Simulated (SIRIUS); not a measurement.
The system is ZrO.

```
Zr O
1.0
     1.82664   -2.91885    0.00000
     1.82664    2.91885    0.00000
     0.00000    0.00000    2.61994
Zr O
1 1
Direct
  0.00000 0.00000 0.00000
  0.50000 0.50000 0.00000
```

The cell was built by a generator and needn't be a form met in nature.

Base run:

- Program: SIRIUS 7.10.0
- Functional: PW91
- Potentials or basis: PseudoDojo 0.4.1 PBE standard (scalar relativistic)
- Cutoff: 1152 eV
- Density cutoff: 4606 eV
- k mesh: 6 × 6 × 7
- Occupations: fermi-dirac, width 0.05 eV
- Spin: no spin polarisation

Its results: band gap on the k mesh none (metal or under the smearing width); pressure 65.8 GPa.

**Question.** The run is repeated on the same cell with these changes: functional from PW91 to AM05; libxc names from ["XC_GGA_X_PW91", "XC_GGA_C_PW91"] to ["XC_GGA_X_AM05", "XC_GGA_C_AM05"]. What comes out?

**Answer.** Band gap on the k mesh none (metal or under the smearing width); pressure 60.2 GPa.

Caveats: the pressure on the cell as given is tens of GPa; the potentials were made for another functional, which shifts forces and pressure.

Wall-clock times with 2 atoms in the input: PW91 single point, 52 s; AM05 single point, 52 s. They ran on one thread of Arm Neoverse V1. This isn't a like-for-like benchmark. The hosts were shared with other jobs, which can slow a run.
